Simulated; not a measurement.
An input:

```yaml
crystal:
  lattice:
    - [2.7569531956, 0.0, 0.0]
    - [-1.3784765978, 2.3875915044, 0.0]
    - [0.0, 0.0, 9.1531280957]
  atoms:
    - { symbol: Pd, position: [0.0, 0.0, 1.0], spin: 0.368 }
    - { symbol: Pd, position: [0.0, 0.0, 0.5], spin: 0.368 }
    - { symbol: Pd, position: [0.3333333333, 0.6666666667, 0.25], spin: 0.373 }
    - { symbol: Pd, position: [0.6666666667, 0.3333333333, 0.75], spin: 0.373 }
hamiltonian:
  xc: blyp
  pseudopotentials:
    kind: paw
    paw:
      Pd: "pseudopotentials/Pd.paw"
basis:
  ecutwfc: 420
  fft_grid_basis: typed
kpoints:
  mp_grid: { grid: [14, 14, 4], shift: [0, 0, 0] }
magnetization:
  spin_polarized: true
scf:
  occupations: { method: fermi_dirac, width: 0.05 }
  lower_state_search: "off"
output:
  stress: true
```

Output

```
Engine: dft, aarch64-unknown-linux-gnu
Pseudopotentials: kind: paw
Pseudopotential: Pd, paw, valence charge 18, recommended cutoff 420 eV (normal) 
Functional definition: BLYP
  parameter beta = 0.0042
  parameter a = 0.04918
  parameter b = 0.132
  parameter c = 0.2533
  parameter d = 0.349
  exchange = b88_x(beta = beta)
  correlation = lyp_c(a = a, b = b, c = c, d = d)
Crystal: 4 atoms, lattice volume = 60.250 Å³
Basis set: ecut = 420 eV, 1177 PW (Γ), exchange–correlation on 40×40×128 points (8 copies of the dense FFT grid, shifted against one another)
Bands: 45, of which v1, the nominal top of the filled ones, is band 36 counted from 1 (35 counted from 0)
Symmetry: 24 space group operations
Space group: P63/mmc (ITA 194), of the structure as read, at distance tolerance 3.9e-5 Å
Magnetic group: BNS 194.263 (UNI 1493), of the structure as read, at distance tolerance 3.9e-5 Å
k-points: 72 of 784
Non-local potential: Pd, projectors of the file, l = 0: 2, l = 1: 2, l = 2: 2, l = 3: 1
PAW form: soft (Blöchl's): semilocal exchange-correlation on the pseudo side does not see the compensation charge
PAW frozen core: Pd, regenerated for the run's functional, and the local potential with it (the file was generated under x = pbe(κ = 0.804, μ = 0.2195149727645171), c = pbe(β = 0.06672455060314922))
PAW one-centre angular grid: Pd, 590 points (default); XC on 64 Gauss nodes
Initial density: superposition of atomic densities (chi_scale 0.1, normalization cell)
Starting moments: Σ|m| = 1.482 μB on 4 of 4 sites
Initial wavefunctions: pseudopotential atomic-orbital guess
Functional: x = b88, c = lyp
SCF iter   1: F=—  HF=-27953.531588 eV  |F-HF|=—  |Δ(HF+E_count)|=         —  Δρ=7.58e-2 (↑7.58e-2 ↓6.87e-2)  dr2=1.24e1  dr2_m=2.52e-2  M=1.138 μB ∫|m|=1.166 μB  β_m=0.30  ethr=3.10e-3  ⟨swp⟩=6.3  Hψ=25189  notcnv=0  defer=28
spin=Collinear: Kerker preconditioning applied to the charge; magnetization (m = ρ↑ − ρ↓) channel mixes plain (no charge-response kernel on spin).
SCF iter   2: F=—  HF=-27951.231231 eV  |F-HF|=—  |Δ(HF+E_count)|=    2.30e0  Δρ=4.31e-2 (↑4.31e-2 ↓4.03e-2)  dr2=4.09e0  dr2_m=1.13e-2  M=1.152 μB ∫|m|=1.186 μB  β_m=0.30  ethr=3.10e-3  ⟨swp⟩=2.0  Hψ=11070  notcnv=0  defer=339
SCF iter   3: F=—  HF=-27950.127972 eV  |F-HF|=—  |Δ(HF+E_count)|=    1.10e0  Δρ=1.55e-2 (↑1.21e-2 ↓1.55e-2)  dr2=1.75e-1  dr2_m=5.09e-3  M=1.172 μB ∫|m|=1.208 μB  β_m=0.30  ethr=3.10e-3  ⟨swp⟩=2.1  Hψ=9938  notcnv=0  defer=339
SCF iter   4: F=—  HF=-27950.118087 eV  |F-HF|=—  |Δ(HF+E_count)|=   9.89e-3  Δρ=5.20e-3 (↑3.47e-3 ↓5.20e-3)  dr2=2.43e-2  dr2_m=2.89e-3  M=1.168 μB ∫|m|=1.207 μB  β_m=0.30  ethr=2.43e-4  ⟨swp⟩=2.7  Hψ=12749  notcnv=0  defer=359
SCF iter   5: F=—  HF=-27950.123287 eV  |F-HF|=—  |Δ(HF+E_count)|=   5.20e-3  Δρ=2.59e-3 (↑2.59e-3 ↓2.00e-3)  dr2=2.27e-3  dr2_m=1.61e-3  M=1.163 μB ∫|m|=1.205 μB  β_m=0.30  ethr=3.38e-5  ⟨swp⟩=1.7  Hψ=8597  notcnv=0  defer=359
SCF iter   6: F=—  HF=-27950.124104 eV  |F-HF|=—  |Δ(HF+E_count)|=   8.16e-4  Δρ=1.98e-3 (↑1.98e-3 ↓1.53e-3)  dr2=1.36e-3  dr2_m=8.80e-4  M=1.161 μB ∫|m|=1.206 μB  β_m=0.30  ethr=3.15e-6  ⟨swp⟩=1.0  Hψ=6121  notcnv=0  defer=359
Mixer restart at iter 6: flushing history
spin-set hold released at iteration 6 (site moments contracting): the magnetisation degrees of freedom join the quasi-Newton model from the next iteration; the mixer history was flushed
SCF iter   7: F=—  HF=-27950.124461 eV  |F-HF|=—  |Δ(HF+E_count)|=   3.57e-4  Δρ=1.45e-3 (↑1.45e-3 ↓1.21e-3)  dr2=8.93e-4  dr2_m=4.85e-4  M=1.160 μB ∫|m|=1.206 μB  β_m=0.65  ethr=1.88e-6  ⟨swp⟩=1.0  Hψ=6121  notcnv=0  defer=359
SCF iter   8: F=—  HF=-27950.125421 eV  |F-HF|=—  |Δ(HF+E_count)|=   9.61e-4  Δρ=3.36e-4 (↑2.43e-4 ↓3.36e-4)  dr2=2.27e-4  dr2_m=5.33e-6  M=1.159 μB ∫|m|=1.209 μB  β_m=0.75  ethr=1.24e-6  ⟨swp⟩=2.2  Hψ=9935  notcnv=0  defer=359
SCF iter   9: F=—  HF=-27950.125472 eV  |F-HF|=—  |Δ(HF+E_count)|=   5.09e-5  Δρ=3.26e-4 (↑2.33e-4 ↓3.26e-4)  dr2=2.77e-4  dr2_m=3.18e-6  M=1.160 μB ∫|m|=1.211 μB  β_m=0.74  ethr=3.16e-7  ⟨swp⟩=2.2  Hψ=9003  notcnv=0  defer=359
SCF iter  10: F=—  HF=-27950.125475 eV  |F-HF|=—  |Δ(HF+E_count)|=   2.56e-6  Δρ=1.16e-4 (↑1.16e-4 ↓9.79e-5)  dr2=1.80e-5  dr2_m=2.41e-6  M=1.163 μB ∫|m|=1.214 μB  β_m=0.79  ethr=3.16e-7  ⟨swp⟩=1.0  Hψ=6144  notcnv=0  defer=359
SCF iter  11: F=—  HF=-27950.125497 eV  |F-HF|=—  |Δ(HF+E_count)|=   2.20e-5  Δρ=6.07e-5 (↑6.07e-5 ↓4.62e-5)  dr2=1.07e-6  dr2_m=1.34e-6  M=1.166 μB ∫|m|=1.217 μB  β_m=0.89  ethr=2.50e-8  ⟨swp⟩=2.1  Hψ=7295  notcnv=0  defer=359
SCF iter  12: F=—  HF=-27950.125498 eV  |F-HF|=—  |Δ(HF+E_count)|=   1.32e-6  Δρ=3.31e-5 (↑2.79e-5 ↓3.31e-5)  dr2=5.59e-8  dr2_m=5.03e-7  M=1.169 μB ∫|m|=1.220 μB  β_m=0.95  ethr=1.39e-10  ⟨swp⟩=2.3  Hψ=21699  notcnv=0
SCF iter  13: F=—  HF=-27950.125499 eV  |F-HF|=—  |Δ(HF+E_count)|=   6.71e-7  Δρ=1.34e-5 (↑1.34e-5 ↓1.34e-5)  dr2=1.66e-7  dr2_m=6.81e-8  M=1.174 μB ∫|m|=1.225 μB  β_m=0.97  ethr=7.76e-11  ⟨swp⟩=4.0  Hψ=19774  notcnv=0
iter 14 did not close the SCF: its close was put off for a magnetic moment that had not settled (scf_convergence_deferred on its scf_iter line)
SCF iter  14: F=-27950.125499 eV  HF=-27950.125499 eV  |F-HF|=2.47e-8  |Δ(HF+E_count)|=   1.23e-7  Δρ=4.13e-6 (↑3.01e-6 ↓4.13e-6)  dr2=3.56e-8  dr2_m=8.39e-10  M=1.176 μB ∫|m|=1.228 μB  β_m=0.99  ethr=7.76e-11  ⟨swp⟩=1.7  Hψ=20683  notcnv=0
SCF iter  15: F=-27950.125499 eV  HF=-27950.125499 eV  |F-HF|=2.98e-10  |Δ(HF+E_count)|=   2.81e-9  Δρ=7.47e-7 (↑6.61e-7 ↓7.47e-7)  dr2=1.16e-9  dr2_m=4.63e-12  M=1.176 μB ∫|m|=1.228 μB  ethr=4.95e-11  ⟨swp⟩=2.0  Hψ=15763  notcnv=0
SCF 1 converged in 15 iterations: F = -27950.125499 eV  dr2 = 1.16e-9
SCF converged after 15 iterations
Magnetization: 1.1761 μB (36.5880 up, 35.4120 down)
Absolute magnetization: 1.2279 μB (∫|ρ↑−ρ↓|, with the PAW one-centre terms)
Spin contamination: 0.0028 ħ² per cell (⟨S²⟩ above its minimum at these occupations)
Per-site moments (μB) at R_I (Å): [(0.29859608077307576, 1.1372431931768339), (0.2985960807730758, 1.1372431931768339), (0.2996866263890043, 1.1372431931768339), (0.29968662638900445, 1.1372431931768339)]
Free energy (F): -27950.125499 eV
Harris-Foulkes:  -27950.125499 eV  (|F-HF|=2.98e-10)
Internal energy: -27950.056322 eV  (E = F + TS)
E sigma→0 (E₀):  -27950.090911 eV
Entropy (-TS):   -0.069177 eV (-17.294 meV/atom)
Fermi energy:    19.757394 eV
--- Per-component energies (eV) ---
  E_band       = -542.829929
  E_kinetic    = 2059.490083
  E_local      = -7125.137827  (includes V_loc(G=0)·N_el)
  E_nonlocal   = 863.924349
  E_hartree    = 2900.539470
  E_xc         = -664.508092
  E_vxc        = -832.434433  (∫ρ·V_xc dr)
  E_paw        = -15072.573838  (= ΣΔE_a)
  E_vpaw       = -1309.752594  (= ΣTr[D̂ρ^β])
  E_aug_tail   = 0.000843  (compensation charges beyond the density's cutoff)
  E_ewald      = -10912.138621
  E_core_change = 0.347311  (= ΣΔE_core)
  E_smearing   = -0.069177  (= −TS)
  E_closure    = 0.000000  (closes the sum)
  Σ components = -27950.125499   (vs F -27950.125499, Δ=0.00e0)
--- Stress (GPa, compression-positive) ---
       14.755399      -0.000000       0.000000
        0.000000      14.755399       0.000000
        0.000000       0.000000      13.330828
  P = ⅓ Tr σ = 14.2805 GPa (142.805 kbar)
```

Time and hardware: the BLYP equation of state behind this (4 atoms in its input) needed 14 s (wall time) on 2 threads of Arm Neoverse V2. The host was shared, and the program was a development build.
